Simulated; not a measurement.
# Two states of MnO$_{2}$

```
Mn O
1.0
     4.43888    0.00000    0.00000
     0.00000    4.43888    0.00000
     0.00000    0.00000    2.91790
Mn O
2 4
Direct
  0.00000 0.00000 0.00000
  0.50000 0.50000 0.50000
  0.30400 0.30400 0.00000
  0.69600 0.69600 0.00000
  0.80400 0.19600 0.50000
  0.19600 0.80400 0.50000
```

Level: r2SCAN; 500 eV; 5×5×8 Γ-centred mesh; gaussian occupations (width 0.0699 eV); the program, fixed geometry.

State A: Mn1 up, Mn2 down (collinear spin). State B: Mn1 up, Mn2 up (collinear spin).

Q: Compare the two self-consistent states.

A: State A is lower by 15.1 meV an atom at zero smearing.

| state | free energy (meV/atom) | largest moment in a small sphere (μB) | net moment (μB/cell) | gap on mesh (eV) | pressure (GPa) | largest force (eV/Å) |
| --- | --- | --- | --- | --- | --- | --- |
| A | 0.0 | 2.46 | 0.00 | 0.45 | -11.2 | 0.34 |
| B | 15.1 | 2.54 | 6.00 | 0.04 | -9.7 | 0.36 |

Origin: a known structure type with other elements, at an estimated volume, so it need not be a known compound. Caveats: atoms or cell far from equilibrium; an odd or shifted mesh can miss the band edges, so this level's true gap may be smaller; the gap is not wide against the smearing.

Time and hardware: of two timed runs behind this (inputs of 6 atoms), the shorter took 37 s of wall time and the longer 43 s, on one thread (processor not recorded). The program was a development build.
